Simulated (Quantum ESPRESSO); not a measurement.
# Tuning the work function of Ti(0001), part 6 of 8

Aim: how a monolayer of each of several elements shifts the work function of Ti(0001).

Quantum ESPRESSO 7.5; plane-wave DFT, PBE, GBRV ultrasoft pseudopotentials.

So far. Step 8 (Projected density of states, P overlayer): The atomic orbitals miss 2.5 % of the occupied states, so charges and projections are rough. Step 9 (Relaxing the ions, As overlayer): The relaxation lowers the energy by 31 meV an atom. On the free atoms the largest force ends at 0.010 eV/Å.

## (10) Self-consistent run, As overlayer

As.esm.in

```
&control
  prefix = 'As.esm'
  outdir = './out'
  pseudo_dir = './pseudo'
  calculation = 'scf'
  tprnfor = .true.
/
&system
  ibrav = 0
  nat = 5
  ntyp = 2
  ecutwfc = 40
  ecutrho = 200
  occupations = 'smearing'
  smearing = 'mv'
  degauss = 0.02
  assume_isolated = 'esm'
  esm_bc = 'bc1'
/
&electrons
  conv_thr = 1e-07
  mixing_beta = 0.4
  electron_maxstep = 120
  mixing_mode = 'local-TF'
/
ATOMIC_SPECIES
  Ti  47.8670  ti_pbe_v1.4.uspp.F.UPF
  As  74.9216  as_pbe_v1.uspp.F.UPF
CELL_PARAMETERS angstrom
  2.95000000000000 0.00000000000000 0.00000000000000
  1.47500000000000 2.55477494116409 0.00000000000000
  0.00000000000000 0.00000000000000 26.02690000000000
ATOMIC_POSITIONS crystal
  Ti  0.666666666700 0.666666666700 -0.182719975250
  Ti  0.000000000000 0.000000000000 -0.092724624250
  Ti  0.666666666700 0.666666666700 -0.003278428150
  Ti  0.000000000000 0.000000000000 0.085748656350
  As  0.000000000000 0.000000000000 0.182719975250
K_POINTS automatic
  12 12 1 0 0 0
```

Run with:

```bash
$ OMP_NUM_THREADS=1 mpirun -n 4 pw.x -nk 4 -in As.esm.in > As.esm.out
```

What it wrote:

```text
[banner, memory and clock lines left out]
Program PWSCF v.7.5 starts
[citation notice left out]

[...]
Message from routine setup:
[...]
bravais-lattice index     =            0
     lattice parameter (alat)  =       5.5747  a.u.
     unit-cell volume          =    1323.7126 (a.u.)^3
     number of atoms/cell      =            5
     number of atomic types    =            2
     number of electrons       =        53.00
     number of Kohn-Sham states=           32
     kinetic-energy cutoff     =      40.0000  Ry
     charge density cutoff     =     200.0000  Ry
     scf convergence threshold =      1.0E-07
     mixing beta               =       0.4000
     number of iterations used =            8  local-TF  mixing
     Exchange-correlation= SLA  PW   PBE  PBE
                           (   1   4   3   4   0   0   0)

     Effective Screening Medium Method
     Boundary Conditions: Vacuum-Slab-Vacuum
     total charge in unit cell        =   0.0000
     grid points for fit at edges     =        4

[...]
PseudoPot. # 1 for Ti read from file:
     ./pseudo/ti_pbe_v1.4.uspp.F.UPF
     Pseudo is Ultrasoft + core correction, Zval = 12.0
     Generated by new atomic code, or converted to UPF format
     Using radial grid of  851 points,  6 beta functions with:
                l(1) =   0
                l(2) =   0
                l(3) =   1
                l(4) =   1
                l(5) =   2
                l(6) =   2
     Q(r) pseudized with  6 coefficients,  rinner =    1.000   1.000   1.000
                                                       1.000   1.000

     PseudoPot. # 2 for As read from file:
     ./pseudo/as_pbe_v1.uspp.F.UPF
     Pseudo is Ultrasoft + core correction, Zval =  5.0
     Generated by new atomic code, or converted to UPF format
     Using radial grid of  875 points,  6 beta functions with:
                l(1) =   0
                l(2) =   0
                l(3) =   1
                l(4) =   1
                l(5) =   2
                l(6) =   2
     Q(r) pseudized with  8 coefficients,  rinner =    1.300   1.300   1.300
                                                       1.300   1.300

     atomic species   valence    mass     pseudopotential
     Ti               12.00    47.86700     Ti( 1.00)
     As                5.00    74.92160     As( 1.00)

      6 Sym. Ops. (no inversion) found

[...]
number of k points=    19  Marzari-Vanderbilt smearing, width (Ry)=  0.0200
[...]
Dense  grid:    63437 G-vectors     FFT dimensions: (  25,  25, 225)

     Smooth grid:    45343 G-vectors     FFT dimensions: (  24,  24, 200)

     Check: negative core charge=   -0.000003

     Initial potential from superposition of free atoms

     starting charge      48.9996, renormalised to      53.0000

     negative rho (up, down):  1.027E-02 0.000E+00
     Starting wfcs are   44 randomized atomic wfcs

     per-process dynamical memory:    57.9 Mb

     Self-consistent Calculation

     iteration #  1     ecut=    40.00 Ry     beta= 0.40
     Davidson diagonalization with overlap
     c_bands:  2 eigenvalues not converged
     c_bands:  3 eigenvalues not converged
     c_bands:  2 eigenvalues not converged
     c_bands:  2 eigenvalues not converged
     c_bands:  2 eigenvalues not converged
     ethr =  1.00E-02,  avg # of iterations = 18.4

     negative rho (up, down):  5.877E-02 0.000E+00

     total energy              =    -534.40048871 Ry
     estimated scf accuracy    <     491.27772745 Ry

     iteration #  2     ecut=    40.00 Ry     beta= 0.40
[...]
negative rho (up, down):  1.446E-01 0.000E+00

[...]
total energy              =    -520.34918487 Ry
     estimated scf accuracy    <     373.65846655 Ry

     iteration #  3     ecut=    40.00 Ry     beta= 0.40
[...]
c_bands:  3 eigenvalues not converged
     c_bands:  2 eigenvalues not converged
     c_bands:  1 eigenvalues not converged
[...]
negative rho (up, down):  1.422E-01 0.000E+00

[...]
total energy              =    -515.34880010 Ry
     estimated scf accuracy    <     160.56312885 Ry

     iteration #  4     ecut=    40.00 Ry     beta= 0.40
[...]
c_bands:  1 eigenvalues not converged
     c_bands:  5 eigenvalues not converged
[...]
negative rho (up, down):  1.114E-01 0.000E+00

[...]
total energy              =    -513.33560493 Ry
     estimated scf accuracy    <      89.65678956 Ry

     iteration #  5     ecut=    40.00 Ry     beta= 0.40
[...]
negative rho (up, down):  2.351E-01 0.000E+00

[...]
total energy              =    -499.40765122 Ry
     estimated scf accuracy    <     111.95595128 Ry

     iteration #  6     ecut=    40.00 Ry     beta= 0.40
[...]
c_bands:  5 eigenvalues not converged
     c_bands:  5 eigenvalues not converged
     c_bands:  1 eigenvalues not converged
[...]
negative rho (up, down):  8.486E-02 0.000E+00

[...]
total energy              =    -513.23134690 Ry
     estimated scf accuracy    <     423.01445134 Ry

[...]
iteration # 88     ecut=    40.00 Ry     beta= 0.40
[...]
negative rho (up, down):  6.169E-03 0.000E+00

[...]
total energy              =    -517.16585863 Ry
     estimated scf accuracy    <       0.00000112 Ry

     iteration # 89     ecut=    40.00 Ry     beta= 0.40
[...]
negative rho (up, down):  6.151E-03 0.000E+00

[...]
total energy              =    -517.16585871 Ry
     estimated scf accuracy    <       0.00000017 Ry

     iteration # 90     ecut=    40.00 Ry     beta= 0.40
[...]
negative rho (up, down):  6.125E-03 0.000E+00

[...]
total energy              =    -517.16588686 Ry
     estimated scf accuracy    <       0.00000014 Ry

     iteration # 91     ecut=    40.00 Ry     beta= 0.40
[...]
negative rho (up, down):  6.106E-03 0.000E+00

[...]
End of self-consistent calculation

          k = 0.0000 0.0000 0.0000 (  5715 PWs)   bands (ev):

   -61.6112 -61.5199 -61.4221 -61.3564 -38.0548 -37.9478 -37.6930 -37.5778
   -37.5778 -37.5236 -37.5236 -37.4540 -37.4038 -37.4038 -37.3548 -37.3548
   -17.6936 -10.4605  -9.6675  -8.6681  -7.7043  -7.2041  -4.7593  -4.3543
    -4.1934  -3.9769  -3.9762  -3.9277  -3.9258  -3.9106  -3.8252  -3.8224

          k = 0.0000 0.0962 0.0000 (  5701 PWs)   bands (ev):

   -61.6064 -61.5147 -61.4172 -61.3531 -38.0443 -37.9424 -37.6995 -37.6070
   -37.5851 -37.5534 -37.5312 -37.4642 -37.4209 -37.4117 -37.3815 -37.3598
   -17.5488 -10.2734  -9.4927  -8.5083  -7.5505  -7.0653  -4.8004  -4.4902
    -4.4091  -4.1602  -4.0901  -3.9345  -3.8715  -3.8152  -3.7485  -3.7088

[...]
the Fermi energy is    -4.6646 ev

!    total energy              =    -517.16587916 Ry
     estimated scf accuracy    <       0.00000005 Ry
     smearing contrib. (-TS)   =      -0.00006522 Ry
     internal energy E=F+TS    =    -517.16581394 Ry

     The total energy is F=E-TS. E is the sum of the following terms:
     one-electron contribution =    8578.84269192 Ry
     hartree contribution      =   -4304.87842747 Ry
     xc contribution           =    -103.52179129 Ry
     ewald contribution        =   -4687.60828710 Ry

     convergence has been achieved in  91 iterations

     negative rho (up, down):  6.106E-03 0.000E+00

     Forces acting on atoms (cartesian axes, Ry/au):

     atom    1 type  1   force =     0.00000000    0.00000000    0.02113646
     atom    2 type  1   force =     0.00000000    0.00000000   -0.02115729
     atom    3 type  1   force =     0.00000000    0.00000000   -0.00028217
     atom    4 type  1   force =     0.00000000    0.00000000   -0.00032601
     atom    5 type  2   force =     0.00000000    0.00000000    0.00039585

     Total force =     0.029912     Total SCF correction =     0.001309

[...]
```

The job ended after 3.7 min (4 MPI ranks of Arm Neoverse V1, shared host; peak memory 0.59 GiB; 15 min of CPU time).

Read from the output:

```
free energy                                                    : -7036.4002 eV
Fermi energy                                                   : -4.665 eV
vacuum line at the lower end of the cell, over the Fermi level : 4.413 eV
vacuum line at the upper end of the cell, over the Fermi level : 4.917 eV
```

The potential energy, planar mean oscillates, so the rows of the table below give means over windows of 1 Å about each position, cut where the curve ends. Its maxima inside the range that stand out by 2 % of the span (Å: eV): -3.6: -0.177, -1.3: -0.444, 1.0: -0.517, 3.6: 1.09, 4.7: 36.7. Its minima: -4.7: -19.6, -2.4: -19.4, -0.1: -19.3, 2.2: -19.5, 4.0: -3.15, 5.4: -3.01.

Electrostatic potential energy of an electron; zero at the Fermi level. Potential energy, planar mean against z; means over each step:

z (Å), potential energy, planar mean (eV) and a bar from the least value:
```
      -12        4.4 #################
      -11        4.4 #################
      -10        4.4 #################
       -9        4.4 #################
       -8        4.4 #################
       -7        3.9 ################
       -6        0.6 ##############
       -5      -14.5 #
       -4       -5.5 #########
       -3       -8.4 ######
       -2      -11.6 ###
       -1       -3.5 ##########
        0      -15.5 
        1       -2.3 ###########
        2      -14.4 #
        3       -5.4 #########
        4        3.2 ################
        5       19.8 ##############################
        6        2.4 ###############
        7        4.8 #################
        8        4.9 #################
        9        4.9 #################
       10        4.9 #################
       11        4.9 #################
       12        4.9 #################
```

The covered face stands at 4.92 eV against 4.41 eV when clean.

Inside the slab this potential holds the local part of the pseudopotentials, which can be repulsive at the nuclei; only its value in the vacuum has a meaning of its own.

## (11) Projected density of states, As overlayer

As.pdos.in

```
&projwfc
  prefix = 'As.esm'
  outdir = './out'
  filpdos = 'As.pdos'
  Emin = -12.665
  Emax = -0.665
  DeltaE = 0.1
  ngauss = 0
  degauss = 0.01
/
```

Run with:

```bash
$ OMP_NUM_THREADS=1 mpirun -n 4 projwfc.x -in As.pdos.in > As.pdos.out
```

What it wrote:

```text
[banner, memory and clock lines left out]
Program PROJWFC v.7.5 starts

          URL

     ./out/As.esm.save/

     IMPORTANT: XC functional enforced from input :
     Exchange-correlation= PBE
                           (   1   4   3   4   0   0   0)
     Any further DFT definition will be discarded
     Please, verify this is what you really want

     Check: negative core charge=   -0.000003

     negative rho (up, down):  6.106E-03 0.000E+00

     Gaussian broadening (read from input): ngauss,degauss=   0    0.010000

     Calling projwave ....
     one sub-group per band group will be used

     linear algebra parallelized on   4 procs

  Problem Sizes
  natomwfc =           44
  nx       =           22
  nbnd     =           32
  nkstot   =           19
  npwx     =         1452
  nkb      =           90

     Atomic states used for projection
     (read from pseudopotential files):

     state #   1: atom   1 (Ti ), wfc  1 (l=0 m= 1)
     state #   2: atom   1 (Ti ), wfc  2 (l=1 m= 1)
     state #   3: atom   1 (Ti ), wfc  2 (l=1 m= 2)
     state #   4: atom   1 (Ti ), wfc  2 (l=1 m= 3)
     state #   5: atom   1 (Ti ), wfc  3 (l=0 m= 1)
     state #   6: atom   1 (Ti ), wfc  4 (l=2 m= 1)
     state #   7: atom   1 (Ti ), wfc  4 (l=2 m= 2)
     state #   8: atom   1 (Ti ), wfc  4 (l=2 m= 3)
     state #   9: atom   1 (Ti ), wfc  4 (l=2 m= 4)
     state #  10: atom   1 (Ti ), wfc  4 (l=2 m= 5)
     state #  11: atom   2 (Ti ), wfc  1 (l=0 m= 1)
     state #  12: atom   2 (Ti ), wfc  2 (l=1 m= 1)
     state #  13: atom   2 (Ti ), wfc  2 (l=1 m= 2)
     state #  14: atom   2 (Ti ), wfc  2 (l=1 m= 3)
     state #  15: atom   2 (Ti ), wfc  3 (l=0 m= 1)
     state #  16: atom   2 (Ti ), wfc  4 (l=2 m= 1)
     state #  17: atom   2 (Ti ), wfc  4 (l=2 m= 2)
     state #  18: atom   2 (Ti ), wfc  4 (l=2 m= 3)
     state #  19: atom   2 (Ti ), wfc  4 (l=2 m= 4)
     state #  20: atom   2 (Ti ), wfc  4 (l=2 m= 5)
     state #  21: atom   3 (Ti ), wfc  1 (l=0 m= 1)
     state #  22: atom   3 (Ti ), wfc  2 (l=1 m= 1)
     state #  23: atom   3 (Ti ), wfc  2 (l=1 m= 2)
     state #  24: atom   3 (Ti ), wfc  2 (l=1 m= 3)
     state #  25: atom   3 (Ti ), wfc  3 (l=0 m= 1)
     state #  26: atom   3 (Ti ), wfc  4 (l=2 m= 1)
     state #  27: atom   3 (Ti ), wfc  4 (l=2 m= 2)
     state #  28: atom   3 (Ti ), wfc  4 (l=2 m= 3)
     state #  29: atom   3 (Ti ), wfc  4 (l=2 m= 4)
     state #  30: atom   3 (Ti ), wfc  4 (l=2 m= 5)
     state #  31: atom   4 (Ti ), wfc  1 (l=0 m= 1)
     state #  32: atom   4 (Ti ), wfc  2 (l=1 m= 1)
     state #  33: atom   4 (Ti ), wfc  2 (l=1 m= 2)
     state #  34: atom   4 (Ti ), wfc  2 (l=1 m= 3)
     state #  35: atom   4 (Ti ), wfc  3 (l=0 m= 1)
     state #  36: atom   4 (Ti ), wfc  4 (l=2 m= 1)
     state #  37: atom   4 (Ti ), wfc  4 (l=2 m= 2)
     state #  38: atom   4 (Ti ), wfc  4 (l=2 m= 3)
     state #  39: atom   4 (Ti ), wfc  4 (l=2 m= 4)
     state #  40: atom   4 (Ti ), wfc  4 (l=2 m= 5)
     state #  41: atom   5 (As ), wfc  1 (l=0 m= 1)
     state #  42: atom   5 (As ), wfc  2 (l=1 m= 1)
     state #  43: atom   5 (As ), wfc  2 (l=1 m= 2)
     state #  44: atom   5 (As ), wfc  2 (l=1 m= 3)

[... projections of each state ...]
Lowdin Charges:

     Atom #   1: total charge =  11.6607, s =  3.0907,
     Atom #   1: total charge =  11.6607, p =  5.9900, pz=  1.9969, px=  1.9966, py=  1.9966,
     Atom #   1: total charge =  11.6607, d =  2.5800, dz2=  0.4640, dxz=  0.4944, dyz=  0.4944, dx2-y2=  0.5636, dxy=  0.5636,
     Atom #   2: total charge =  11.6444, s =  3.0403,
     Atom #   2: total charge =  11.6444, p =  5.9903, pz=  1.9963, px=  1.9970, py=  1.9970,
     Atom #   2: total charge =  11.6444, d =  2.6138, dz2=  0.5776, dxz=  0.4781, dyz=  0.4781, dx2-y2=  0.5399, dxy=  0.5399,
     Atom #   3: total charge =  11.6391, s =  3.0359,
     Atom #   3: total charge =  11.6391, p =  5.9898, pz=  1.9960, px=  1.9969, py=  1.9969,
     Atom #   3: total charge =  11.6391, d =  2.6134, dz2=  0.5901, dxz=  0.4512, dyz=  0.4512, dx2-y2=  0.5605, dxy=  0.5605,
     Atom #   4: total charge =  11.5184, s =  2.9177,
     Atom #   4: total charge =  11.5184, p =  5.9881, pz=  1.9954, px=  1.9964, py=  1.9964,
     Atom #   4: total charge =  11.5184, d =  2.6125, dz2=  0.6857, dxz=  0.3957, dyz=  0.3957, dx2-y2=  0.5677, dxy=  0.5677,
     Atom #   5: total charge =   5.1947, s =  1.8765,
     Atom #   5: total charge =   5.1947, p =  3.3182, pz=  1.3821, px=  0.9681, py=  0.9681,
     Atom #   5: total charge =   5.1947, d =  0.0000, dz2=  0.0000, dxz=  0.0000, dyz=  0.0000, dx2-y2=  0.0000, dxy=  0.0000,
     Spilling Parameter:   0.0253

Note: The following floating-point exceptions are signalling: IEEE_DIVIDE_BY_ZERO IEEE_UNDERFLOW_FLAG
Note: The following floating-point exceptions are signalling: IEEE_DIVIDE_BY_ZERO IEEE_UNDERFLOW_FLAG
Note: The following floating-point exceptions are signalling: IEEE_DIVIDE_BY_ZERO IEEE_UNDERFLOW_FLAG
Note: The following floating-point exceptions are signalling: IEEE_DIVIDE_BY_ZERO IEEE_UNDERFLOW_FLAG
```

Run time: 1.2 s. Hardware: 4 MPI ranks; peak memory 0.11 GiB.

This step gave:

- spilling of the projection: 0.0253

Projected DOS an atom over height of the atomic layer and energy from the Fermi level. Columns are the atomic layers from the bottom up.

Values in states/eV, 22 rows by 5 columns, each cell a mean:
```
2.21 1.42 2.02 2.22 0.66
2.50 1.19 1.06 1.12 0.36
1.74 1.00 1.31 1.08 0.73
1.51 1.56 1.13 1.05 0.45
1.29 1.12 1.08 1.33 0.63
0.86 1.15 1.31 1.37 0.87
1.04 1.18 1.10 1.08 0.68
0.62 0.97 1.05 0.85 0.79
0.38 0.54 0.52 0.42 0.68
0.33 0.35 0.35 0.29 0.40
0.21 0.18 0.28 0.21 0.77
0.22 0.23 0.24 0.24 0.74
0.11 0.16 0.12 0.16 0.49
0.10 0.16 0.14 0.16 0.52
0.06 0.12 0.13 0.10 0.30
0.02 0.07 0.09 0.04 0.03
0.01 0.03 0.03 0.01 0.00
0.00 0.00 0.00 0.00 0.00
0.00 0.00 0.00 0.00 0.00
0.00 0.00 0.00 0.00 0.00
0.00 0.00 0.00 0.00 0.00
0.00 0.00 0.00 0.00 0.00
```
Columns: height of the atomic layer (Å) from -4.76 to 4.76; rows upwards: energy from the Fermi level (eV) from -8.00 to 0.600.

The atomic orbitals miss 2.5 % of the occupied states, so charges and projections are rough.

[end of part 6 of 8]

[Logs are printed without paths, hosts, clocks, repeated set-up lines and the standing remarks that a program may print on its own settings, such as how far it seeks lower states.]

[Hosts, paths, dates, database ids (printed as entryN), source tags and the programs' standing remarks are cut or masked in the printed files.]

[Maps of the electrostatic potential energy from the unnamed code leave out the sawtooth potential of an applied field or a dipole correction, so their vacuum need not be flat; planar profiles and work functions include it.]
